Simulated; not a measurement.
Theory: DFT PBE, scalar-relativistic, plane waves, PAW. All cells share a 420 eV cutoff and Γ-centred k meshes spaced at most about 0.3 Å⁻¹ (about 0.25 or finer for metals, 2π included). No spin polarisation.

Temperature and zero-point effects are left out.

Two relaxed structures of BeTe₅:

A.

Space group P4/mmm (No. 123). a = 3.534 Å, b = 3.534 Å, c = 12.615 Å, α = 90.00°, β = 90.00°, γ = 90.00°
| atom | site | symmetry | x | y | z |
| --- | --- | --- | --- | --- | --- |
| Be | 1c | 4/mmm | 0.5000 | 0.5000 | 0.0000 |
| Te | 2h | 4mm | 0.5000 | 0.5000 | 0.3327 |
| Te | 2g | 4mm | 0.0000 | 0.0000 | 0.1120 |
| Te | 1b | 4/mmm | 0.0000 | 0.0000 | 0.5000 |

B.

Space group P-3m1 (No. 164). a = 6.364 Å, b = 6.364 Å, c = 6.827 Å, α = 90.00°, β = 90.00°, γ = 120.00°
```tsv
atom	site	symmetry	x	y	z
Be	1b	-3m.	0.0000	0.0000	0.5000
Te	3f	.2/m.	0.5000	0.0000	0.5000
Te	2d	3m.	0.3333	0.6667	0.1494
```

Question: Which is lower in energy, and by how much?

Answer: A is lower, by 203 meV/atom. A has space group P4/mmm (No. 123), 26.3 Å³/atom and no gap on its mesh; B has space group P-3m1 (No. 164), 39.9 Å³/atom and no gap. Counting Te atoms around Be (those within 1.25 times the shortest such distance or 1.15 times the sum of covalent radii, 1.27 where that leaves under three; the shortest distance is added where it exceeds 1.18 times the sum of covalent radii), A has Be 8 from 2.9 Å and B has Be 6 from 3.2 Å. A holds Te–Te pairs (shortest 2.83 Å); B holds Te–Te nets (shortest 3.02 Å). Even the lower one lies +0.40 eV/atom against the reference forms of the elements (uncorrected), so neither is stable at this level. In A, Be is surrounded by 8 Te at 2.87 Å, 4 Be at 3.53 Å and 2 Te at 4.20 Å; Te on a site of symmetry 4mm is surrounded by 4 Te at 3.27 Å, 4 Te at 3.53 Å, 4 Te at 3.74 Å, 1 Be at 4.20 Å and 1 Te at 4.22 Å; around Te on a second site of symmetry 4mm lie 1 Te at 2.83 Å, 4 Be at 2.87 Å, 4 Te at 3.53 Å and 4 Te at 3.74 Å; 1 more site not described. In B, Be is surrounded by 6 Te at 3.18 Å; Te on a site of symmetry 2/m is surrounded by 6 Te at 3.02–3.18 Å and 2 Be at 3.18 Å; around Te on a site of symmetry 3m lie 3 Te at 3.02 Å. Both come from invented guesses. The lowest form computed isn't among them: it has space group P-62m (No. 189), 28.2 Å³/atom and lies 143 meV/atom below the best shown.

Weakly bound directions are ill-defined at this level, which has no dispersion term (P4/mmm, P-3m1), and this can change margins and order among such cells. These runs have no spin–orbit coupling, which can matter for Te. Cells relaxed within their symmetry can be saddle points. Some types were kept out of the candidates beforehand, so the set may lack a known form.
